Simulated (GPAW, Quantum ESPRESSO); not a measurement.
# Ga K-edge XANES of GaN (P6_3mc), part 3 of 5

Do two independent programs agree on the Ga K edge of GaN (P6_3mc)? The same cell and functional are run with XSpectra and with GPAW.

Quantum ESPRESSO 7.5 and GPAW 26.7.0; core-hole supercells, plane-wave PAW LDA.

So far. Step 7 (Spectrum with FCH, Ga atom 1 (Quantum ESPRESSO)): Main maxima below 30 eV (height): 7.8 eV (1.77) and 19.0 eV (1.05).  Step 9 (Excitation energy, Ga atom 1 (Quantum ESPRESSO)): The total-energy difference is 10388.4 eV, raw.

The database entry behind the starting cell differs from later determinations by our own check (about 0.3 % short, ideal inner coordinate), so it need not match the best structure at ambient conditions.

### Step 10. The field without a hole (GPAW)

Level of this step: plane-wave PAW DFT, LDA, self-consistent field (GPAW).

The second program starts from its own ground state, on the same cell and functional.

File scf.py:

```python
import numpy as np
from ase import Atoms
from ase.parallel import parprint, paropen
from gpaw import GPAW, PW, FermiDirac, Mixer, MixerDif, setup_paths
from gpaw.test import gen
setup_paths.insert(0, '.')
gen('Ga', name='nch1s', xcname='LDA', corehole=(1, 0, 0), write_xml=True)
from gpaw.mpi import world
world.barrier()

atoms = Atoms('Ga2N2',
    cell=[[3.18, 0, 0],
     [-1.59, 2.75396078, 0],
     [0, 0, 5.166]],
    scaled_positions=[[0.66666667, 0.33333333, 0.5],
     [0.33333333, 0.66666667, 0],
     [0.66666667, 0.33333333, 0.875],
     [0.33333333, 0.66666667, 0.375]],
    pbc=True)
atoms.calc = calc = GPAW(legacy_gpaw=True, mode=PW(500, force_complex_dtype=True), xc='LDA', setups={0: 'nch1s'},
    kpts={'size': (9, 9, 5), 'gamma': True}, occupations=FermiDirac(0.05),
    charge=0, mixer=Mixer(0.1, 5, 50), maxiter=150,
    convergence={'density': 0.0001, 'eigenstates': 1e-6}, txt='scf.txt')
energy = atoms.get_potential_energy() + calc.get_reference_energy()
ef = calc.get_fermi_level()
out = dict(energy=energy, fermi=ef, forces=atoms.get_forces().tolist())
parprint(f'all-electron energy {energy:.4f} eV, Fermi level {ef:.4f} eV')
ev = np.array([[calc.get_eigenvalues(k, s) for k in range(len(calc.get_ibz_k_points()))] for s in range(calc.get_number_of_spins())])
out['homo'], out['lumo'], out['counts'] = ev[ev < ef].max(), ev[ev > ef].min(), sorted(set((ev < ef).sum((0, 2)).tolist()))
out['filled'] = (ev[:, 0] < ef).sum(1).tolist()
import json
with paropen('out.json', 'w') as f:
    json.dump(out, f)
```

On the command line:

```sh
$ OMP_NUM_THREADS=1 mpirun -n 4 gpaw python scf.py
```

Numbers of over 12 decimals in the logs are rounded to 6 here.

Output:

```text
Input parameters:
  convergence: {density: 0.0001,
                eigenstates: 1e-06}
  kpts: {gamma: True,
         size: (9, 9, 5)}
  maxiter: 150
  mixer: {backend: pulay,
          beta: 0.1,
          method: separate,
          nmaxold: 5,
          weight: 50}
  mode: {ecut: 500.0,
         force_complex_dtype: True,
         name: pw}
  occupations: {fixmagmom: False,
                name: fermi-dirac,
[...]
4s(2) :    -0.336865     1.140380
*s    :     0.663135
4p(1) :    -0.100461     1.012264
*p    :     0.899539
*d    :     0.000000
--------------------------------

Diagonalizing with gridspacing h=0.050

state   all-electron     PAW
-------------------------------
4s:      -0.336865    -0.337024
4p:      -0.100461    -0.100552
*d:                    0.030615
*f:                    0.065359
-------------------------------
all-electron energy -108584.3774 eV, Fermi level 7.3452 eV
[key lines of the parts left out:]
Converged after 14 iterations.
Dipole moment: (-0.000018, 0.000010, 1.417630) |e|*Ang
Free energy:    -26.516340
Fermi level: 7.34520
```

Hardware: 4 MPI ranks of Arm Neoverse V1, shared host.

The mesh shows a gap of 1.97 eV, so the hole is first treated in a charged cell, without the excited electron.

### Step 11. Spectrum without a core hole, Ga atom 1 (GPAW)

Without a hole the spectrum is the empty density of states of the right symmetry on the absorber, weighted by matrix elements. It needs only the small cell and serves as the baseline. The data set with a hole of occupation 0 only carries the core orbital.

File xas.py:

```python
import numpy as np
from ase import Atoms
from ase.parallel import parprint, paropen
from gpaw import GPAW, PW, FermiDirac, Mixer, MixerDif, setup_paths
from gpaw.test import gen
setup_paths.insert(0, '.')
gen('Ga', name='nch1s', xcname='LDA', corehole=(1, 0, 0), write_xml=True)
from gpaw.mpi import world
world.barrier()

atoms = Atoms('Ga2N2',
    cell=[[3.18, 0, 0],
     [-1.59, 2.75396078, 0],
     [0, 0, 5.166]],
    scaled_positions=[[0.66666667, 0.33333333, 0.5],
     [0.33333333, 0.66666667, 0],
     [0.66666667, 0.33333333, 0.875],
     [0.33333333, 0.66666667, 0.375]],
    pbc=True)
atoms.calc = calc = GPAW(legacy_gpaw=True, mode=PW(500, force_complex_dtype=True), xc='LDA', setups={0: 'nch1s'},
    kpts={'size': (9, 9, 5), 'gamma': True}, occupations=FermiDirac(0.02),
    charge=0, mixer=Mixer(0.1, 5, 50), maxiter=150,
    convergence={'density': 0.0001, 'eigenstates': 1e-6}, txt='scf.txt')
energy = atoms.get_potential_energy() + calc.get_reference_energy()
ef = calc.get_fermi_level()
out = dict(energy=energy, fermi=ef, forces=atoms.get_forces().tolist())
parprint(f'all-electron energy {energy:.4f} eV, Fermi level {ef:.4f} eV')
ev = np.array([[calc.get_eigenvalues(k, s) for k in range(len(calc.get_ibz_k_points()))] for s in range(calc.get_number_of_spins())])
out['homo'], out['lumo'], out['counts'] = ev[ev < ef].max(), ev[ev > ef].min(), sorted(set((ev < ef).sum((0, 2)).tolist()))
out['filled'] = (ev[:, 0] < ef).sum(1).tolist()

from ase.units import Ha
from gpaw.xas import dipole_matrix_elements
nb = int(calc.get_number_of_electrons() / 2) + 30
top = nb
nscf = calc.fixed_density(kpts={'size': (8, 8, 5), 'gamma': True},
    convergence={'eigenstates': 1.0}, txt='nscf.txt')
nscf.diagonalize_full_hamiltonian(nbands=nb)
cell = atoms.cell.array
ops = [cell.T @ U.T @ np.linalg.inv(cell.T) for U in nscf.wfs.kd.symmetry.op_scc]
filled = [8]  # bands filled in the ground state, by spin
E = np.arange(-25, 34, 0.1)
fwhm = np.interp(E, [4, 25], [1.82, 3.5])
Y, X, zero, highest = 0, 0, 1e9, 1e9
for spin in range(nscf.get_number_of_spins()):
    wfs = nscf.wfs
    mine = wfs.bd.get_slice()  # this rank's bands
    A = dipole_matrix_elements(wfs.setups[0])
    eps = np.zeros((wfs.kd.nibzkpts, nb))
    d = np.zeros((3, A.shape[1], wfs.kd.nibzkpts, nb), complex)
    for kpt in wfs.kpt_u:
        if kpt.s == spin and 0 in kpt.P_ani:
            eps[kpt.k, mine] = kpt.eps_n * Ha
            d[:, :, kpt.k, mine] = (kpt.weight * wfs.nspins / 2) ** 0.5 * np.inner(A, kpt.P_ani[0])
    world.sum(eps)
    world.sum(d)
    T = np.einsum('amkn,bmkn->abkn', d, d.conj()).real
    T = sum(np.einsum('ai,ijkn,bj->abkn', R, T, R) for R in ops) / len(ops)
    empty = np.ones_like(eps, bool) & (np.arange(nb) >= filled[spin])
    zero, highest = min(zero, eps[empty].min()), min(highest, eps[:, top - 1].min())
    lines = [(eps, T, empty)] if spin == 0 else lines + [(eps, T, empty)]
for eps, T, empty in lines:
    f = np.einsum('aakn->akn', T).reshape(3, -1)
    x = eps.ravel() - zero
    w = np.interp(x, E, fwhm) / 2.35482
    g = np.exp(-0.5 * ((E[:, None] - x) / w) ** 2) / (w * (2 * np.pi) ** 0.5)
    Y = Y + (f * empty.ravel()) @ g.T
    X = X + (f * ~empty.ravel()) @ g.T
out.update(E=E.round(2).tolist(), xas=Y.tolist(), xes=X.tolist(), zero=zero, valid=highest - zero, nk=len(eps), nb=nb)
for i in range(0, len(E), 10):
    parprint(f'{E[i]:7.2f}', *(f'{v:10.3e}' for v in Y[:, i]))
import json
with paropen('out.json', 'w') as f:
    json.dump(out, f)
```

On the command line:

```sh
$ OMP_NUM_THREADS=1 mpirun -n 4 gpaw python xas.py
```

Output:

```text
Input parameters:
  convergence: {density: 0.0001,
                eigenstates: 1e-06}
  kpts: {gamma: True,
         size: (9, 9, 5)}
  maxiter: 150
  mixer: {backend: pulay,
          beta: 0.1,
          method: separate,
          nmaxold: 5,
          weight: 50}
  mode: {ecut: 500.0,
         force_complex_dtype: True,
         name: pw}
  occupations: {fixmagmom: False,
                name: fermi-dirac,
[...]
*p    :     0.899539
*d    :     0.000000
--------------------------------

Diagonalizing with gridspacing h=0.050

state   all-electron     PAW
-------------------------------
4s:      -0.336865    -0.337024
4p:      -0.100461    -0.100552
*d:                    0.030615
*f:                    0.065359
-------------------------------
all-electron energy -108584.3774 eV, Fermi level 6.8208 eV
[...]
32.00  9.172e-08  9.172e-08  6.425e-08
  33.00  4.724e-08  4.724e-08  3.245e-08
[key lines of the parts left out:]
Converged after 14 iterations.
Dipole moment: (-0.000018, 0.000010, 1.417630) |e|*Ang
Free energy:    -26.516340
Fermi level: 6.82082
```

The Ga K spectrum, Ga atom 1, no core hole (energy from the lowest empty level; intensity scaled to a mean of 1 over the first 20 eV; polarised curves are means over the symmetry-equivalent atoms):

| E (eV) | isotropic | ε ⊥ c | ε ∥ c |
| --- | --- | --- | --- |
| -2.00 | 0.00 | 0.00 | 0.00 |
| -1.25 | 0.00 | 0.00 | 0.00 |
| -0.50 | 0.00 | 0.00 | 0.00 |
| 0.25 | 0.01 | 0.01 | 0.01 |
| 1.00 | 0.04 | 0.04 | 0.03 |
| 1.75 | 0.16 | 0.16 | 0.14 |
| 2.50 | 0.38 | 0.40 | 0.34 |
| 3.25 | 0.56 | 0.60 | 0.49 |
| 4.00 | 0.57 | 0.60 | 0.51 |
| 4.75 | 0.54 | 0.52 | 0.59 |
| 5.50 | 0.65 | 0.54 | 0.86 |
| 6.25 | 0.83 | 0.66 | 1.18 |
| 7.00 | 1.16 | 0.98 | 1.54 |
| 7.75 | 1.64 | 1.57 | 1.80 |
| 8.50 | 1.91 | 2.08 | 1.59 |
| 9.25 | 1.86 | 2.21 | 1.17 |
| 10.00 | 1.75 | 2.07 | 1.09 |
| 10.75 | 1.70 | 1.86 | 1.39 |
| 11.50 | 1.61 | 1.60 | 1.62 |
| 12.25 | 1.36 | 1.30 | 1.49 |
| 13.00 | 1.07 | 1.02 | 1.17 |
| 13.75 | 0.86 | 0.81 | 0.96 |
| 14.50 | 0.77 | 0.70 | 0.91 |
| 15.25 | 0.78 | 0.68 | 0.98 |
| 16.00 | 0.85 | 0.73 | 1.10 |
| 16.75 | 0.95 | 0.82 | 1.21 |
| 17.50 | 1.06 | 0.94 | 1.30 |
| 18.25 | 1.18 | 1.10 | 1.35 |
| 19.00 | 1.25 | 1.23 | 1.30 |
| 19.75 | 1.25 | 1.30 | 1.16 |
| 20.50 | 1.22 | 1.31 | 1.04 |
| 21.25 | 1.18 | 1.29 | 0.96 |
| 22.00 | 1.11 | 1.21 | 0.92 |
| 22.75 | 1.01 | 1.08 | 0.87 |
| 23.50 | 0.92 | 0.95 | 0.85 |
| 24.25 | 0.87 | 0.86 | 0.91 |
| 25.00 | 0.90 | 0.83 | 1.03 |
| 25.75 | 0.97 | 0.86 | 1.18 |
| 26.50 | 1.04 | 0.92 | 1.27 |
| 27.25 | 1.08 | 0.98 | 1.26 |
| 28.00 | 1.07 | 1.03 | 1.16 |

Main maxima below 28 eV (height): 3.6 eV (0.59), 8.6 eV (1.92) and 19.4 eV (1.26). 

The same matrix elements for filled bands give the Ga K emission of Ga atom 1 (ground-state approximation; energy from the lowest empty level, largest value 1):

| E (eV) | emission |
| --- | --- |
| -24.00 | 0.00 |
| -23.25 | 0.00 |
| -22.50 | 0.00 |
| -21.75 | 0.00 |
| -21.00 | 0.00 |
| -20.25 | 0.00 |
| -19.50 | 0.00 |
| -18.75 | 0.00 |
| -18.00 | 0.01 |
| -17.25 | 0.04 |
| -16.50 | 0.11 |
| -15.75 | 0.21 |
| -15.00 | 0.22 |
| -14.25 | 0.12 |
| -13.50 | 0.03 |
| -12.75 | 0.00 |
| -12.00 | 0.00 |
| -11.25 | 0.00 |
| -10.50 | 0.00 |
| -9.75 | 0.03 |
| -9.00 | 0.11 |
| -8.25 | 0.21 |
| -7.50 | 0.28 |
| -6.75 | 0.37 |
| -6.00 | 0.53 |
| -5.25 | 0.74 |
| -4.50 | 0.95 |
| -3.75 | 0.97 |
| -3.00 | 0.69 |
| -2.25 | 0.30 |
| -1.50 | 0.07 |
| -0.75 | 0.01 |
| 0.00 | 0.00 |
| 0.75 | 0.00 |
| 1.50 | 0.00 |
| 2.25 | 0.00 |
| 3.00 | 0.00 |

Emission maxima: -15.2 eV (0.23) and -4.0 eV (1.00).

### Step 12. Supercell without a hole, the energy reference (GPAW)

Total energies of two programs can't be mixed, so the cell and mesh of GPAW's hole run get a reference energy of their own.

Edit scf.py of step 10 so:

```diff
@@ -10,13 +10,21 @@
 
-atoms = Atoms('Ga2N2',
-    cell=[[3.18, 0, 0],
-     [-1.59, 2.75396078, 0],
-     [0, 0, 5.166]],
-    scaled_positions=[[0.66666667, 0.33333333, 0.5],
+atoms = Atoms('Ga6N6',
+    cell=[[0, -5.50792157, 0],
+     [4.77, -2.75396078, 0],
+     [-1.59, 2.75396078, 5.166]],
+    scaled_positions=[[0.83333333, 0.5, 0.5],
+     [0.16666667, 0.83333333, 0.5],
+     [0.5, 0.16666667, 0.5],
+     [0.66666667, 0, 0],
+     [0, 0.33333333, 0],
      [0.33333333, 0.66666667, 0],
-     [0.66666667, 0.33333333, 0.875],
-     [0.33333333, 0.66666667, 0.375]],
+     [0.95833333, 0.625, 0.875],
+     [0.29166667, 0.95833333, 0.875],
+     [0.625, 0.29166667, 0.875],
+     [0.79166667, 0.125, 0.375],
+     [0.125, 0.45833333, 0.375],
+     [0.45833333, 0.79166667, 0.375]],
     pbc=True)
 atoms.calc = calc = GPAW(legacy_gpaw=True, mode=PW(500, force_complex_dtype=True), xc='LDA', setups={0: 'nch1s'},
-    kpts={'size': (9, 9, 5), 'gamma': True}, occupations=FermiDirac(0.05),
+    kpts={'size': (4, 4, 4), 'gamma': True}, occupations=FermiDirac(0.02),
     charge=0, mixer=Mixer(0.1, 5, 50), maxiter=150,
```

On the command line:

```sh
$ OMP_NUM_THREADS=1 mpirun -n 4 gpaw python scf.py
```

Output:

```text
Input parameters:
  convergence: {density: 0.0001,
                eigenstates: 1e-06}
  kpts: {gamma: True,
         size: (4, 4, 4)}
  maxiter: 150
  mixer: {backend: pulay,
          beta: 0.1,
          method: separate,
          nmaxold: 5,
          weight: 50}
  mode: {ecut: 500.0,
         force_complex_dtype: True,
         name: pw}
  occupations: {fixmagmom: False,
                name: fermi-dirac,
[...]
4s(2) :    -0.336865     1.140380
*s    :     0.663135
4p(1) :    -0.100461     1.012264
*p    :     0.899539
*d    :     0.000000
--------------------------------

Diagonalizing with gridspacing h=0.050

state   all-electron     PAW
-------------------------------
4s:      -0.336865    -0.337024
4p:      -0.100461    -0.100552
*d:                    0.030615
*f:                    0.065359
-------------------------------
all-electron energy -325753.1235 eV, Fermi level 6.9053 eV
[key lines of the parts left out:]
Converged after 14 iterations.
Dipole moment: (3.019397, -5.229751, 4.250088) |e|*Ang
Free energy:    -79.540211
Fermi level: 6.90529
```

Reference energy: -325753.123 eV with the cores included.

[end of part 3 of 5]

[Banner, clock and machine lines of the logs are left out without a mark of their own.]

[Logs are printed without paths, hosts, clocks, repeated set-up lines and the standing remarks that a program may print on its own settings, such as how far it seeks lower states.]

[Hosts, paths, dates, database ids (printed as entryN), source tags and the programs' standing remarks are cut or masked in the printed files.]

[Lists of maxima count a maximum above −3 eV only where it reaches 4 % of the highest in the window and stands out from its surroundings by 2 % of it (1.5 % where it reaches 55 %); shoulders and weaker maxima are passed over, and of the rest the first, up to two pre-edge ones and the few strongest are named.]
